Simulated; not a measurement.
Antifluorite Mg₂Si, relaxed with r2SCAN. The symmetry is Fm-3m (No. 225, cubic); a = 6.338 Å in the conventional setting, 21.22 Å³ an atom. Si is surrounded by 8 Mg at 2.74 Å; Mg is surrounded by 4 Si at 2.74 Å.

The axes x, y and z are those of this cell:
```xyz
3
Lattice="0.0000 3.1690 3.1690 3.1690 0.0000 3.1690 3.1690 3.1690 0.0000" Properties=species:S:1:pos:R:3 pbc="T T T"
Si    0.0000    0.0000    0.0000
Mg    1.5845    1.5845    1.5845
Mg    4.7534    4.7534    4.7534
```

Unstrained: With r2SCAN the valence top lies at Γ and the conduction bottom at X, 0.445 eV higher; the smallest vertical gap, at X, is 2.481 eV. With HSE06 the valence top lies at Γ and the conduction bottom at X, 0.562 eV higher; the smallest vertical gap, at Γ, is 2.538 eV. Meshes: r2SCAN 8×8×8, HSE06 6×6×6. Strains are changes of length per length. After each strain the atoms were relaxed again with r2SCAN within the symmetry that the strain leaves, so tilts or polar shifts that break it weren't tested; points keep the names that they have in the unstrained zone. (Simulation; spin polarisation is off.)

Q: For epitaxial -0.5 % in the plane normal to [111], how far does the free direction move, and what happens to the gap?

A: The normal strain at zero normal stress is +0.22 %, 0.44 of the in-plane strain with the sign turned. r2SCAN: the gap goes from 0.445 to 0.420 eV (-0.025 eV); with r2SCAN the top three valence levels at Γ, degenerate before, become 2+1 from the top over 41 meV. HSE06: the gap goes from 0.562 to 0.538 eV (-0.024 eV).

Q: One strain changed the r2SCAN stress by xx +1.10, yy +1.10, zz +5.56 GPa (compression positive) and the gap by -0.290 eV (r2SCAN), -0.285 eV (HSE06). Which kind of strain was it, and roughly how large?

A: Uniaxial -4.0 % along z, other directions held. The pattern of the stress gives the kind; the size needs the stiffness, so it is an estimate.

Q: One strain changed the r2SCAN stress by xx -6.36, yy -6.36, zz -6.36 GPa (compression positive) and the gap by +0.095 eV (r2SCAN), +0.048 eV (HSE06). Which kind of strain was it, and roughly how large?

A: Isotropic +5.0 % on every length. The pattern of the stress gives the kind; the size needs the stiffness, so it is an estimate.

Q: Estimate what uniaxial -0.5 % along [111], other directions held does to the gap.

A: r2SCAN: the gap goes from 0.445 to 0.417 eV (-0.028 eV); with r2SCAN the top three valence levels at Γ, degenerate before, become 1+2 from the top over 32 meV. HSE06: the gap goes from 0.562 to 0.535 eV (-0.027 eV). The r2SCAN energy rises by 0.2 meV an atom.

Q: One strain changed the r2SCAN stress by xx -0.70, yy -0.70, zz +0.04 GPa (compression positive) and the gap by -0.034 eV (r2SCAN), -0.034 eV (HSE06). Which kind of strain was it, and roughly how large?

A: Epitaxial +0.5 % in the xy plane, free normal strain -0.21 %. The pattern of the stress gives the kind; the size needs the stiffness, so it is an estimate.

The meshes of the hybrids are coarse, so their gaps aren't converged to the digits shown.

The splittings at Γ are without spin-orbit coupling, which regroups them where it is of like size or larger.

Wall times with 3 atoms in the input: r2SCAN single point (6 runs), 5.4 to 11 s each; HSE06 single point (6 runs), 90 s to 2 min each. They ran on 2 threads of Arm Neoverse N1. Launch command: `dft run input.yaml --threads 2 --pin off --max-ram 2211MiB --backend cpu --events-out ev --progress --plain --runs-dir out`. This isn't a like-for-like benchmark. The hosts were shared, and the program was a development build.
